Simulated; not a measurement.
Method: DFT PBE, scalar-relativistic, plane waves, PAW. Settings: cutoff 420 eV, Γ-centred meshes spaced at most about 0.3 Å⁻¹ (2π included), Gaussian smearing. No spin polarisation in the final relaxations.

These are static total energies at zero pressure.

Two relaxed structures of La2S3:

A.

```yaml
crystal:
  lattice:
    - [4.57523, 0.00000, 0.00000]
    - [-2.28761, 3.96226, 0.00000]
    - [0.00000, 0.00000, 15.30673]
  atoms:
    - { symbol: La, position: [0.33333, 0.66667, 0.12423] }
    - { symbol: La, position: [0.66667, 0.33333, 0.62423] }
    - { symbol: La, position: [0.33333, 0.66667, 0.37577] }
    - { symbol: La, position: [0.66667, 0.33333, 0.87577] }
    - { symbol: S, position: [0.00000, 0.00000, 0.25000] }
    - { symbol: S, position: [0.00000, 0.00000, 0.75000] }
    - { symbol: S, position: [0.33333, 0.66667, 0.93200] }
    - { symbol: S, position: [0.66667, 0.33333, 0.43200] }
    - { symbol: S, position: [0.33333, 0.66667, 0.56800] }
    - { symbol: S, position: [0.66667, 0.33333, 0.06800] }
```

B.

```yaml
crystal:
  lattice:
    - [4.65161, 0.00000, 0.00000]
    - [-2.32581, 4.02841, 0.00000]
    - [0.00000, 0.00000, 7.17642]
  atoms:
    - { symbol: La, position: [0.33333, 0.66667, 0.24037] }
    - { symbol: La, position: [0.66667, 0.33333, 0.75963] }
    - { symbol: S, position: [0.33333, 0.66667, 0.64720] }
    - { symbol: S, position: [0.66667, 0.33333, 0.35280] }
    - { symbol: S, position: [0.00000, 0.00000, 0.00000] }
```

Question: Which is lower in energy, and by how much?

Answer: B is lower, by 72 meV/atom. A has space group P6_3/mmc (No. 194), 27.7 Å³/atom and a gap of 2.15 eV on its mesh; B has the La2O3 (A sesquioxide) type, space group P-3m1 (No. 164), 26.9 Å³/atom and a gap of 2.25 eV. Counting S atoms around La (those within 1.25 times the shortest such distance or 1.15 times the sum of covalent radii; a plus sign parts nearer from farther groups), A and B both have La 4+3. The denser one is the lower, and pressure would at first widen the difference. Both come from invented guesses. The part of the Crystallography Open Database at hand lists La2S3 in space group No. 62, which no cell shown has.

Kohn–Sham gaps at this level usually fall short of measured ones. With atoms moved at random, P-3m1 came back. Other cells relaxed within their symmetry can be saddle points.

Run times: of two of the runs behind this (PBE cell relaxation; inputs of 5 to 10 atoms), the shorter needed 22 s of wall time and the longer 51 s, on one thread of Arm Neoverse V2. Launch command: `dft run input.yaml --threads 1 --pin off --max-ram 2560MiB --backend cpu --events-out ev --progress --plain --runs-dir out`. The hosts were shared with other jobs. The program was a development build.
